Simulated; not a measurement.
# Ir(110) / 1 layer Pd(110) / Ir(110): resistance against film thickness

Aim: what a thin film of another metal adds to the resistance, first Ir(110) / 1 layer Pd(110) / Ir(110).

Program: an electronic-structure code. Level of theory: plane-wave DFT, PBE, PAW files; ballistic transport by layer matching (Landauer), zero bias; PAW set soft_1. Results are calculated unless marked as measured.

## Step 1: The starting structure

The cell holds 14 atoms: 13 Ir and 1 Pd. Cell: a = 2.715 Å, b = 3.839 Å, c = 19.058 Å, α = 90.0°, β = 90.0°, γ = 90.0°. It derives from Ir and Pd. Regions: lead, 13 atoms (13 Ir); films, 1 atom (1 Pd). The structure is stacked along c, and the current runs across the ab planes.

Coordinates:

```cif
data_structure
_symmetry_space_group_name_H-M 'P 1'
_symmetry_Int_Tables_number 1
_cell_length_a 2.7149
_cell_length_b 3.8394
_cell_length_c 19.0582
_cell_angle_alpha 90.000
_cell_angle_beta 90.000
_cell_angle_gamma 90.000
_cell_volume 198.65
loop_
_atom_site_label
_atom_site_type_symbol
_atom_site_fract_x
_atom_site_fract_y
_atom_site_fract_z
_atom_site_occupancy
Ir1 Ir 0.00000 0.00000 0.03561 1
Ir2 Ir 0.50000 0.50000 0.10684 1
Ir3 Ir 0.00000 0.00000 0.17806 1
Ir4 Ir 0.50000 0.50000 0.24929 1
Ir5 Ir 0.00000 0.00000 0.32052 1
Ir6 Ir 0.50000 0.50000 0.39174 1
Pd7 Pd 0.00000 0.00000 0.46439 1
Ir8 Ir 0.50000 0.50000 0.53703 1
Ir9 Ir 0.00000 0.00000 0.60826 1
Ir10 Ir 0.50000 0.50000 0.67948 1
Ir11 Ir 0.00000 0.00000 0.75071 1
Ir12 Ir 0.50000 0.50000 0.82194 1
Ir13 Ir 0.00000 0.00000 0.89316 1
Ir14 Ir 0.50000 0.50000 0.96439 1
```

## Step 2: With 1 layer

The film is laid into the lead at the lead's in-plane lattice, and the cell closes on the lead's own image. The mesh across the current, 26×20, is finer than the density's, because channels open and close sharply across the zone. Energies from -1 to 1 eV in steps of 0.036 eV cover the slope of the Fermi function at 300 K, so the program can form a conductance.

Contents of input.yaml:

```yaml
crystal:
  lattice:
    - [2.7148657757, 0.0, 0.0]
    - [0.0, 3.8394, 0.0]
    - [0.0, 0.0, 19.0582225094]
  atoms:
    - { symbol: Ir, position: [0.0, 0.0, 0.0356127883] }
    - { symbol: Ir, position: [0.5, 0.5, 0.106838365] }
    - { symbol: Ir, position: [0.0, 0.0, 0.1780639416] }
    - { symbol: Ir, position: [0.5, 0.5, 0.2492895182] }
    - { symbol: Ir, position: [0.0, 0.0, 0.3205150949] }
    - { symbol: Ir, position: [0.5, 0.5, 0.3917406715] }
    - { symbol: Pd, position: [0.0, 0.0, 0.4643872117] }
    - { symbol: Ir, position: [0.5, 0.5, 0.5370337519] }
    - { symbol: Ir, position: [0.0, 0.0, 0.6082593285] }
    - { symbol: Ir, position: [0.5, 0.5, 0.6794849051] }
    - { symbol: Ir, position: [0.0, 0.0, 0.7507104818] }
    - { symbol: Ir, position: [0.5, 0.5, 0.8219360584] }
    - { symbol: Ir, position: [0.0, 0.0, 0.893161635] }
    - { symbol: Ir, position: [0.5, 0.5, 0.9643872117] }
kpoints:
  mp_grid: { grid: [14, 10, 2] }
hamiltonian:
  xc: pbe
  pseudopotentials: { kind: paw, paw: { folder: soft_1 } }
scf:
  occupations: { method: fermi_dirac, width: 0.1 }
output:
  transmission: { leads: [[0, 1]], kmesh: [26, 20], e_range: [-1.0, 1.0], de: 0.036 }
  write_potential: true
  write_density: true
  volumetric_format: npy
  elf: true
```

Command:

```console
$ dft run input.yaml --threads 4 --pin off --max-ram 8192MiB --backend cpu --events-out ev --progress --plain --runs-dir out
```

Numbers of over 12 decimals in the logs are rounded to 6 here.

Log:

```text
Engine: dft, aarch64-unknown-linux-gnu
Pseudopotentials: kind: paw
Pseudopotential: Ir, paw, valence charge 17, recommended cutoff 420 eV (normal), soft_1/Ir.paw
Pseudopotential: Pd, paw, valence charge 18, recommended cutoff 420 eV (normal), soft_1/Pd.paw
Functional definition: PBE
  parameter kappa = 0.804
  parameter beta = 0.066725
  exchange = pbe_x(kappa = kappa, mu = beta*pi^2/3)
  correlation = pbe_c(beta = beta)
Crystal: 14 atoms, lattice volume = 198.653 Å³
Basis set: ecut = 420 eV, 3899 PW (Γ)
Bands: 144, of which v1, the nominal top of the filled ones, is band 120 counted from 1 (119 counted from 0)
Symmetry: 8 space group operations
Space group: Pmmm (ITA 47), of the structure as read, at distance tolerance 5.8e-5 Å
k-points: 96 of 280
Non-local potential: Ir, projectors of the file, l = 0: 3, l = 1: 2, l = 2: 2, l = 3: 1
Non-local potential: Pd, projectors of the file, l = 0: 2, l = 1: 2, l = 2: 2, l = 3: 1
PAW form: soft (Blöchl's): semilocal exchange-correlation on the pseudo side does not see the compensation charge
PAW one-centre angular grid: Ir, 590 points (default); XC on 64 Gauss nodes
PAW one-centre angular grid: Pd, 590 points (default); XC on 64 Gauss nodes
Initial density: superposition of atomic densities (chi_scale 0.1, normalization cell)
Initial wavefunctions: pseudopotential atomic-orbital guess
Functional: x = pbe(κ = 0.804, μ = 0.219515), c = pbe(β = 0.066725)
SCF iter   1: F=—  HF=-162164.432018 eV  |F-HF|=—  |Δ(HF+E_count)|=         —  Δρ=2.23e-1  dr2=4.93e2  ethr=3.10e-3  ⟨swp⟩=5.1  Hψ=43794  notcnv=0  defer=193
preconditioner: auto → Kerker (q_TF=auto, 2.814 Å⁻¹)  [metal: Δε(μ)=0.009 eV  Ē_g=7.424 eV  σ=0.100 eV  W_gap=0.02  n_scr=60 (ndim 8)  ℏωp=29.7 eV  f_vac=0.000  D(μ)=14.28/eV (n_scr^D=162)]
SCF iter   2: F=—  HF=-162154.213331 eV  |F-HF|=—  |Δ(HF+E_count)|=    1.02e1  Δρ=9.63e-2  dr2=1.05e2  ethr=3.10e-3  ⟨swp⟩=2.2  Hψ=28171  notcnv=0  defer=404
SCF iter   3: F=—  HF=-162151.711347 eV  |F-HF|=—  |Δ(HF+E_count)|=    2.50e0  Δρ=1.70e-2  dr2=1.28e0  ethr=3.10e-3  ⟨swp⟩=2.2  Hψ=20232  notcnv=0  defer=412
SCF iter   4: F=—  HF=-162151.518558 eV  |F-HF|=—  |Δ(HF+E_count)|=   1.93e-1  Δρ=9.14e-3  dr2=1.61e0  ethr=5.34e-4  ⟨swp⟩=2.0  Hψ=27241  notcnv=0  defer=431
SCF iter   5: F=—  HF=-162151.488132 eV  |F-HF|=—  |Δ(HF+E_count)|=   3.04e-2  Δρ=3.01e-3  dr2=1.79e-1  ethr=5.34e-4  ⟨swp⟩=1.0  Hψ=13529  notcnv=0  defer=431
SCF iter   6: F=—  HF=-162151.482229 eV  |F-HF|=—  |Δ(HF+E_count)|=   5.90e-3  Δρ=1.09e-3  dr2=7.86e-3  ethr=7.47e-5  ⟨swp⟩=1.0  Hψ=13769  notcnv=0  defer=431
SCF iter   7: F=—  HF=-162151.481336 eV  |F-HF|=—  |Δ(HF+E_count)|=   8.93e-4  Δρ=1.38e-4  dr2=5.17e-5  ethr=3.29e-6  ⟨swp⟩=2.0  Hψ=17835  notcnv=0  defer=431
SCF iter   8: F=—  HF=-162151.481346 eV  |F-HF|=—  |Δ(HF+E_count)|=   9.72e-6  Δρ=2.92e-5  dr2=3.02e-6  ethr=2.16e-8  ⟨swp⟩=2.1  Hψ=23957  notcnv=0  defer=431
SCF iter   9: F=—  HF=-162151.481346 eV  |F-HF|=—  |Δ(HF+E_count)|=   1.22e-7  Δρ=9.62e-6  dr2=3.19e-7  ethr=1.26e-9  ⟨swp⟩=1.2  Hψ=13424  notcnv=0  defer=431
SCF iter  10: F=-162151.481346 eV  HF=-162151.481346 eV  |F-HF|=8.05e-8  |Δ(HF+E_count)|=   2.14e-8  Δρ=2.52e-6  dr2=8.42e-8  ethr=4.18e-11  ⟨swp⟩=8.7  Hψ=33962  notcnv=0
SCF 1 converged in 10 iterations: F = -162151.481346 eV  dr2 = 8.42e-8
  greatest PAW one-centre occupation: 1.000 electrons in one spin orbital (limit 2), on the Ir atom at site 8 (counted from 0), in its partial waves of l = 0
transmission: 635 of 6314 steps passed
transmission: 1266 of 6314 steps passed
[...]
transmission: 6314 of 6314 steps passed
SCF converged after 10 iterations
Free energy (F): -162151.481346 eV
Harris-Foulkes:  -162151.481346 eV  (|F-HF|=8.05e-8)
Internal energy: -162151.035095 eV  (E = F + TS)
E sigma→0 (E₀):  -162151.258220 eV
Entropy (-TS):   -0.446251 eV (-31.875 meV/atom)
Fermi energy:    25.331772 eV
--- Per-component energies (eV) ---
  E_band       = -1217.022689
  E_kinetic    = 7473.117056
  E_local      = -16102.148302  (includes V_loc(G=0)·N_el)
  E_nonlocal   = 2838.548809
  E_hartree    = 6081.448962
  E_xc         = -3135.860138
  E_vxc        = -3517.991760  (∫ρ·V_xc dr)
  E_paw        = -124257.084544  (= ΣΔE_a)
  E_vpaw       = -4071.456385  (= ΣTr[D̂ρ^β])
  E_aug_tail   = 0.004687  (compensation charges beyond the density's cutoff)
  E_ewald      = -35049.061625
  E_smearing   = -0.446251  (= −TS)
  E_closure    = -0.000000  (closes the sum)
  Σ components = -162151.481346   (vs F -162151.481346, Δ=0.00e0)
--- Band table (eV; the first three rows and the last of 96) ---
  k-point 0: bands = [... 116 lower, 24.2544, 24.2599, 24.4080, 24.7059, 24.8458, 25.0571, 25.4074, 25.5405, ... 20 higher]
  k-point 1: bands = [... 116 lower, 24.3376, 24.4811, 24.7747, 24.9054, 24.9955, 25.2838, 25.3558, 25.5759, ... 20 higher]
  k-point 2: bands = [... 116 lower, 24.1367, 24.1975, 24.7500, 24.7765, 24.9817, 24.9851, 25.2225, 25.3023, ... 20 higher]
  k-point 95: bands = [... 116 lower, 26.0511, 26.1037, 26.1643, 26.1751, 26.2062, 26.2483, 26.2565, 26.2718, ... 20 higher]
--- Transmission ---
  basis      : 93 plane waves across, 41 finite elements along
  points     : 154, standing for a mesh of 26 x 20
  filling    : by the input's occupations and mesh, since the crystals that have channels conduct as metals do. If one of these is a semiconductor, that mesh has misplaced its level
  energies   : 56 from -1.000000 to 0.980000 eV about the Fermi level, 0.036000 eV apart; the leads are filled to 0.000000 eV, and channels, transmission and decay are at 0.008000 eV
  crystal 0  : Ir2, at the sites [0, 1], period 2.7149 Å, over 17.65 Å; its Hamiltonian steps by up to 6.1 meV
    offset         : up to 0.0000 Å between an atom of the period and one for which it stands
    filled         : 18.3 meV under the level at which it is neutral
    channels       : 2.746154e0 a spin
    conductance    : 2.0361e15 S/m² at 300 K; may be off by some 0.0 % by where its bands' edges are placed, 4.4 % from the k-mesh, 0.4 % from the distance to neutral
    slowest decay  : 0.0497 /Å at (0.5000, 0.2500)
  junction   : crystal 0 to crystal 0, 0.00 to 16.34 Å
    transmission   : 1.875790e0 a spin
    conductance    : 1.3873e15 S/m² at 300 K (1.4148e15 on every other point, 1.3857e15 on every other energy)
    error estimate : 0.1 % from the energy spacing and 0.5 % from band edges of the leads and from resonances (wavevectors taken as independent; lower de), 4.6 % from the k-mesh, 1.5 % from the steps of its leads' Hamiltonians or their offsets (lay more layers), 0.1 % from the distance to neutral
    resistance     : 2.2977e-4 Ω µm² beyond half of each lead's own
```

Wall time 17 min (4 threads of Arm Neoverse N1, shared host); peak memory 2.1 GiB; 62 min of CPU time.

This step gave:

```yaml
free_energy: -162151.4813 eV
energy_at_zero_smearing: -162151.2582 eV
fermi_energy: 25.33 eV
cell_area: 10.42 Å²
step_of_the_lead_s_potential: 6.1 meV
ballistic_conductance_of_the_lead: 2.04e15 S/m²
estimated_errors_of_the_lead_s_conductance: 0, 4.4, 0.4 % (band edges, k-mesh, distance from neutral)
lead_conductance_per_cell: 2.739 G₀
conductance_of_the_junction: 1.39e15 S/m²
junction_conductance_per_cell: 1.866 G₀
estimated_errors_of_the_junction_s_conductance: 0.1, 0.5, 4.6, 1.5, 0.1 % (energy step, band edges, k-mesh, leads' steps, distance from neutral)
area_resistance_that_the_stack_adds_contact_term_taken_off_spin_by_spin: 0.2298 fΩ m²
```

Per spin. The transmission, zone mean by energy, zero at the Fermi level:

```tsv
energy (eV)	transmission, zone mean
-1.000	1.89
-0.892	1.92
-0.820	1.88
-0.712	1.87
-0.640	1.83
-0.532	1.85
-0.424	1.87
-0.388	1.88
-0.352	1.86
-0.244	1.84
-0.136	1.84
-0.064	1.86
-0.028	1.88
0.008	1.88
0.044	1.87
0.116	1.83
0.224	1.83
0.332	1.89
0.404	1.92
0.512	1.93
0.620	1.96
0.692	2.00
0.800	1.92
0.872	1.80
0.980	1.58
```

Per spin. Table of open channels, zone mean, lead by energy, zero at the Fermi level:

energy (eV), open channels, zone mean, lead and a bar from the least value:
```
   -1.000       2.53 ##
   -0.892       2.58 ####
   -0.820       2.48 
   -0.712       2.49 #
   -0.640       2.48 
   -0.532       2.55 ###
   -0.424       2.57 ###
   -0.352       2.62 #####
   -0.244       2.63 ######
   -0.136       2.66 #######
   -0.064       2.70 ########
    0.008       2.75 ##########
    0.044       2.77 ###########
    0.116       2.77 ###########
    0.224       2.77 ###########
    0.332       3.00 ###################
    0.404       3.07 ######################
    0.512       3.09 #######################
    0.620       3.17 ##########################
    0.692       3.29 ##############################
    0.800       3.19 ##########################
    0.872       3.02 ####################
    0.980       2.63 ######
```

Transmission over k1 and k2. At 0.0080 eV from the Fermi level.

Ten even steps from '_' (0.00) to '@' (3.80):
```
______**%%%%******++==----==----==++******%%%%**____
________##++**######====++**++====######**++##______
________**########**++==++**++==++**########**______
____....--++******++++**********++++******++--....__
__::..::..====--::::::**++++++**::::::--====..::..::
%%##==::::========--::**++++++**::--========::::==##
######++::========--**++**##**++**--========::++####
@@##****::======----****##%%##****----======::****##
@@@@@@++--========--****%%%%%%****--========--++@@@@
@@@@@@**==##======******%%%%%%******======##==**@@@@
@@@@@@++--========--****%%%%%%****--========--++@@@@
@@##****::======----****##%%##****----======::****##
######++::========--**++**##**++**--========::++####
%%##==::::========--::**++++++**::--========::::==##
__::..::..====--::::::**++++++**::::::--====..::..::
____....--++******++++**********++++******++--....__
________**########**++==++**++==++**########**______
________##++**######====++**++====######**++##______
______**%%%%******++==----==----==++******%%%%**____
______##%%%%%%----==::==------==::==----%%%%%%##____
```
Columns: k1 (b1) from -0.5 to 0.462; rows upwards: k2 (b2) from -0.5 to 0.45.

Open channels over k1 and k2. At 0.0080 eV from the Fermi level.

Ten even steps from '0' (0.00) to '9' (6.00):
```
00066655555566655555566600
00036566665555555666656300
00006666666555556666666000
00113366666665666666633110
01111333333655563333331111
66511333333555553333331156
66651333336556556333331566
96661333335566655333331666
99965333335566655333335699
99966633355666665533366699
99965333335566655333335699
96661333335566655333331666
66651333336556556333331566
66511333333555553333331156
01111333333655563333331111
00113366666665666666633110
00006666666555556666666000
00036566665555555666656300
00066655555566655555566600
00066663333666663333666600
```
Columns: k1 (b1) from -0.5 to 0.462; rows upwards: k2 (b2) from -0.5 to 0.45.

ELF in the ca plane at fractional y = 0.000, with atoms of Ir and Pd within 0.2 Å of it. It is the smooth field of the valence electrons, not physical close to the nuclei.

Values, 5 rows by 16 columns, each cell a mean:
```
0.55 0.45 0.38 0.57 0.37 0.47 0.54 0.27 0.37 0.36 0.31 0.56 0.42 0.42 0.56 0.33
0.37 0.29 0.25 0.38 0.24 0.30 0.36 0.20 0.29 0.26 0.22 0.38 0.26 0.27 0.38 0.22
0.31 0.24 0.21 0.32 0.20 0.25 0.30 0.18 0.20 0.19 0.20 0.31 0.22 0.23 0.31 0.19
0.46 0.35 0.30 0.48 0.29 0.36 0.44 0.22 0.36 0.32 0.25 0.47 0.32 0.33 0.47 0.26
0.53 0.46 0.40 0.53 0.39 0.48 0.52 0.28 0.34 0.35 0.32 0.53 0.44 0.43 0.53 0.35
```
Columns run along c (16.0 Å, from fractional 0.01 to 0.85 of the cell), rows up along a (2.7 Å). Atoms in or near the plane, at fractional coordinates: Ir at (0.04, 0.00), Ir at (0.18, 0.00), Ir at (0.32, 0.00), Pd at (0.46, 0.00), Ir at (0.61, 0.00), Ir at (0.75, 0.00).

Valence density in the ca plane at fractional y = 0.000, with atoms of Ir and Pd within 0.2 Å of it. It is the smooth field of the valence electrons, not physical close to the nuclei.

Values in units of 1e0 e/Å³, 5 rows by 16 columns, each cell a mean:
```
5.8 2.7 1.3 6.5 1.1 3.0 5.4 0.5 6.3 4.4 0.8 6.3 1.9 2.0 6.3 0.7
1.2 0.6 0.4 1.3 0.4 0.7 1.1 0.3 1.0 0.7 0.3 1.3 0.5 0.5 1.3 0.3
0.5 0.3 0.3 0.5 0.2 0.3 0.5 0.2 0.3 0.3 0.2 0.5 0.3 0.3 0.5 0.2
2.4 1.2 0.6 2.8 0.6 1.3 2.3 0.3 2.2 1.6 0.4 2.7 0.8 0.9 2.7 0.4
7.1 3.4 1.7 8.0 1.4 3.8 6.7 0.6 8.5 5.9 1.0 7.8 2.4 2.6 7.7 0.9
```
Columns run along c (16.0 Å, from fractional 0.01 to 0.85 of the cell), rows up along a (2.7 Å). Atoms in or near the plane, at fractional coordinates: Ir at (0.04, 0.00), Ir at (0.18, 0.00), Ir at (0.32, 0.00), Pd at (0.46, 0.00), Ir at (0.61, 0.00), Ir at (0.75, 0.00).

Electrostatic potential energy in the ca plane at fractional y = 0.000, with atoms of Ir and Pd within 0.2 Å of it. With pseudopotentials it is smooth inside the atoms' cores, unlike the true potential.

Ten even steps from '0' (-54 eV) to '9' (28 eV), each cell a mean:
```
30026985101489720027996202699720037984101589
63358997424799853358997545899853358997324799
87789999877999987789999878999987789999778999
99999999999999999999999999999999999999999999
98899999888999998899999989999998899999888999
75468998645899975479998656899974579998546899
41137996212589731138996323699731147985212699
20016984000489620027985101589620026984001489
```
Columns run along c (16.0 Å, from fractional 0.01 to 0.85 of the cell; values clipped at the 3rd and 97th percentile), rows up along a (2.7 Å). Atoms in or near the plane, at fractional coordinates: Ir at (0.04, 0.00), Ir at (0.18, 0.00), Ir at (0.32, 0.00), Pd at (0.46, 0.00), Ir at (0.61, 0.00), Ir at (0.75, 0.00).

The lead's potential steps by 6.1 meV from period to period, small in itself. The program estimates the junction's conductance to 4.6 % from the k-mesh, 0.1 % from the leads' distance from neutral and 1.5 % from their steps.

By hand: 1/G − 1/G_lead = 1/1.387 − 1/2.036 = 0.230 fΩ m² with G in 10¹⁵ S/m².

## Step 3: With 3 layers, film layers 3

The stack now holds 3 film layers; the k-mesh follows the cell, and the energies span -0.27 to 0.27 eV.

System of this step: Ir(110) / 3 layers Pd(110) / Ir(110). The cell holds 16 atoms: 13 Ir and 3 Pd. Cell: a = 2.715 Å, b = 3.839 Å, c = 21.881 Å, α = 90.0°, β = 90.0°, γ = 90.0°. It derives from Ir and Pd. Regions: lead, 13 atoms (13 Ir); films, 3 atoms (3 Pd). The structure is stacked along c, and the current runs across the ab planes.

Contents of input.yaml:

```yaml
crystal:
  lattice:
    - [2.7148657757, 0.0, 0.0]
    - [0.0, 3.8394, 0.0]
    - [0.0, 0.0, 21.8814124443]
  atoms:
    - { symbol: Ir, position: [0.0, 0.0, 0.0310179448] }
    - { symbol: Ir, position: [0.5, 0.5, 0.0930538345] }
    - { symbol: Ir, position: [0.0, 0.0, 0.1550897241] }
    - { symbol: Ir, position: [0.5, 0.5, 0.2171256138] }
    - { symbol: Ir, position: [0.0, 0.0, 0.2791615034] }
    - { symbol: Ir, position: [0.5, 0.5, 0.3411973931] }
    - { symbol: Pd, position: [0.0, 0.0, 0.4044709103] }
    - { symbol: Pd, position: [0.5, 0.5, 0.4689820552] }
    - { symbol: Pd, position: [0.0, 0.0, 0.5334932] }
    - { symbol: Ir, position: [0.5, 0.5, 0.5967667173] }
    - { symbol: Ir, position: [0.0, 0.0, 0.6588026069] }
    - { symbol: Ir, position: [0.5, 0.5, 0.7208384966] }
    - { symbol: Ir, position: [0.0, 0.0, 0.7828743862] }
    - { symbol: Ir, position: [0.5, 0.5, 0.8449102759] }
    - { symbol: Ir, position: [0.0, 0.0, 0.9069461655] }
    - { symbol: Ir, position: [0.5, 0.5, 0.9689820552] }
kpoints:
  mp_grid: { grid: [14, 10, 2] }
hamiltonian:
  xc: pbe
  pseudopotentials: { kind: paw, paw: { folder: soft_1 } }
scf:
  occupations: { method: fermi_dirac, width: 0.1 }
output:
  transmission:
    leads: [[0, 1]]
    kmesh: [26, 20]
    e_range: [-0.27, 0.27]
    de: 0.036
  write_potential: true
  write_density: true
  volumetric_format: npy
```

Log:

```text
[...]
Crystal: 16 atoms, lattice volume = 228.080 Å³
Basis set: ecut = 420 eV, 4481 PW (Γ)
Bands: 165, of which v1, the nominal top of the filled ones, is band 138 counted from 1 (137 counted from 0)
Symmetry: 8 space group operations
[...]
k-points: 96 of 280
[...]
--- Transmission ---
  basis      : 93 plane waves across, 43 finite elements along
  points     : 154, standing for a mesh of 26 x 20
[...]
filled         : 14.5 meV under the level at which it is neutral
    channels       : 2.765385e0 a spin
[...]
slowest decay  : 0.0378 /Å at (0.5000, 0.2500)
  junction   : crystal 0 to crystal 0, 0.00 to 19.17 Å
    transmission   : 1.375443e0 a spin
[...]
resistance     : 4.9171e-4 Ω µm² beyond half of each lead's own
[key lines of the parts left out:]
SCF converged after 12 iterations
Free energy (F): -176097.352882 eV
Fermi energy:    24.621750 eV
```

The job ended after 9 min (4 threads; peak memory 2.6 GiB).

This step gave:

```yaml
free_energy: -176097.3529 eV
energy_at_zero_smearing: -176097.0824 eV
fermi_energy: 24.62 eV
step_of_the_lead_s_potential: 11.7 meV
estimated_errors_of_the_lead_s_conductance: 0, 4.4, 0.3 % (band edges, k-mesh, distance from neutral)
lead_conductance_per_cell: 2.742 G₀
conductance_of_the_junction: 1.02e15 S/m²
junction_conductance_per_cell: 1.370 G₀
estimated_errors_of_the_junction_s_conductance: 0, 0.1, 4, 4.6, 0.3 % (energy step, band edges, k-mesh, leads' steps, distance from neutral)
area_resistance_that_the_stack_adds_contact_term_taken_off_spin_by_spin: 0.4917 fΩ m²
```

Per spin. Table of transmission, zone mean by energy, zero at the Fermi level:

```tsv
energy (eV)	transmission, zone mean
-0.270	1.40
-0.234	1.37
-0.198	1.34
-0.162	1.31
-0.126	1.34
-0.090	1.34
-0.054	1.33
-0.018	1.37
0.018	1.38
0.054	1.39
0.090	1.38
0.126	1.36
0.162	1.33
0.198	1.33
0.234	1.32
0.270	1.31
```

The conductance of the junction is 1.0e15 S/m², 27 % under the 1.4e15 S/m² of the last finished run.

[end of part 1 of 2]

[Logs are printed without paths, hosts, clocks, repeated set-up lines and the standing remarks that a program may print on its own settings, such as how far it seeks lower states.]

[Hosts, paths, dates, database ids (printed as entryN), source tags and the programs' standing remarks are cut or masked in the printed files.]
